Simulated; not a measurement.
Molecular dynamics on a 2×2×1 supercell (16 atoms) of MgCdSe₂ (ordering on wurtzite), relaxed with r2SCAN. Forces come from PBEsol: a Langevin thermostat at fixed volume, 450 K, steps of 2 fs. Computed, non-magnetic; the trajectory is short and the cell small, so nothing here is a converged average. The structure comes from a prototype and may be hypothetical.

```yaml
crystal:
  lattice:
    - [8.5635285871, -1.0e-10, 0.0]
    - [-4.2817642935, 7.4162333025, 0.0]
    - [0.0, 0.0, 6.9493927546]
  atoms:
    - { symbol: Mg, position: [0.1666666667, 0.3333333333, -0.0042343534] }
    - { symbol: Cd, position: [0.3333333333, 0.1666666667, 0.5022868756] }
    - { symbol: Se, position: [0.1666666667, 0.3333333333, 0.3673437053] }
    - { symbol: Se, position: [0.3333333333, 0.1666666667, 0.8846037725] }
    - { symbol: Mg, position: [0.1666666667, 0.8333333333, -0.0042343534] }
    - { symbol: Cd, position: [0.3333333333, 0.6666666667, 0.5022868756] }
    - { symbol: Se, position: [0.1666666667, 0.8333333333, 0.3673437053] }
    - { symbol: Se, position: [0.3333333333, 0.6666666667, 0.8846037725] }
    - { symbol: Mg, position: [0.6666666667, 0.3333333333, -0.0042343534] }
    - { symbol: Cd, position: [0.8333333333, 0.1666666667, 0.5022868756] }
    - { symbol: Se, position: [0.6666666667, 0.3333333333, 0.3673437053] }
    - { symbol: Se, position: [0.8333333333, 0.1666666667, 0.8846037725] }
    - { symbol: Mg, position: [0.6666666667, 0.8333333333, -0.0042343534] }
    - { symbol: Cd, position: [0.8333333333, 0.6666666667, 0.5022868756] }
    - { symbol: Se, position: [0.6666666667, 0.8333333333, 0.3673437053] }
    - { symbol: Se, position: [0.8333333333, 0.6666666667, 0.8846037725] }
kpoints:
  mp_grid: { grid: [3, 3, 2] }
hamiltonian:
  xc: pbesol
scf:
  occupations: { method: fermi_dirac, width: 0.039 }
md:
  ensemble: nvt_langevin
  temperature: 450
  timestep: 2.0
  n_steps: 40
  initial_velocities: maxwell_boltzmann
  seed: 4123
```

Command: `dft run input.yaml --threads 4 --pin off --max-ram 3686MiB --backend cpu --events-out ev --progress --plain --runs-dir out`. It ended after 7.6 min on 4 threads of Arm Neoverse V2 (shared host), load about 0.3 per core; peak host memory 2 GiB.

```
step  t (fs)  T (K)  free energy F from step 0 (meV/atom)  kinetic energy (meV/atom)  largest force (eV/Å)
   0       0    422                                   0.0                       54.5                  0.12
   1       2    396                                   0.2                       51.2                  0.18
   2       4    438                                   0.9                       56.6                  0.24
   3       6    490                                   2.0                       63.4                  0.32
   4       8    498                                   3.5                       64.4                  0.42
   5      10    473                                   5.5                       61.1                  0.51
   6      12    433                                   7.6                       56.0                  0.59
   7      14    432                                  10.0                       55.8                  0.66
   8      16    401                                  12.5                       51.8                  0.72
   9      18    382                                  15.2                       49.4                  0.77
  10      20    361                                  17.9                       46.6                  0.82
  11      22    339                                  20.7                       43.9                  0.88
  12      24    328                                  23.6                       42.4                  0.96
  13      26    281                                  26.2                       36.3                  1.03
  14      28    300                                  28.5                       38.7                  1.09
  15      30    301                                  30.7                       38.9                  1.15
  16      32    306                                  32.5                       39.5                  1.19
  17      34    275                                  33.8                       35.5                  1.21
  18      36    277                                  34.5                       35.9                  1.23
  19      38    277                                  34.9                       35.8                  1.24
  20      40    282                                  35.3                       36.4                  1.25
  21      42    247                                  35.5                       31.9                  1.28
  22      44    278                                  35.5                       36.0                  1.31
  23      46    279                                  35.5                       36.1                  1.35
  24      48    263                                  35.8                       34.1                  1.38
  25      50    281                                  36.1                       36.4                  1.40
  26      52    274                                  36.4                       35.4                  1.40
  27      54    260                                  36.8                       33.6                  1.40
  28      56    234                                  37.3                       30.3                  1.41
  29      58    275                                  37.9                       35.6                  1.41
  30      60    280                                  38.4                       36.2                  1.42
  31      62    302                                  39.0                       39.0                  1.42
  32      64    289                                  39.8                       37.3                  1.42
  33      66    299                                  40.6                       38.6                  1.41
  34      68    290                                  41.5                       37.5                  1.38
```

The temperature starts at 422 K, is lowest at step 28 (234 K, 56 fs) and ends at 290 K. The thermostat hasn't had time to restore it. The atoms start on their lattice sites with kinetic energy alone, so much of it first passes into potential energy. By the last step the atoms have moved 0.16 Å in the root mean square, the drift of the whole cell taken out, 0.27 Å at most. The job's limit cut the run after 34 of 40 steps.

Positions (Å) and forces (eV/Å) at step 34:
```
Mg  -0.136   2.641  -0.110     0.079  -0.742   0.275
Cd   2.160   1.178   3.513    -0.040  -0.252  -0.431
Se   0.015   2.521   2.539     0.341  -0.215  -0.230
Se   2.065   1.316   6.122    -0.195  -0.416   0.064
Mg  -2.059   6.133  -0.030    -0.294   0.447   0.084
Cd   0.128   5.015   3.441    -0.057  -0.330  -0.491
Se  -2.112   5.907   2.568    -0.266   0.966  -0.197
Se  -0.019   4.966   5.959     0.365   0.425   0.850
Mg   4.267   2.399  -0.127    -0.297   0.279   0.023
Cd   6.402   1.318   3.383     0.700  -0.163   0.176
Se   4.349   2.302   2.408    -1.134   0.732   0.282
Se   6.316   1.311   5.971     0.673  -0.660   0.491
Mg   2.087   6.156   0.050     0.320   0.170  -0.434
Cd   4.278   4.851   3.604     0.024  -0.331  -0.581
Se   2.223   6.224   2.613     0.343  -0.172  -0.262
Se   4.379   4.890   6.149    -0.561   0.263   0.381
```
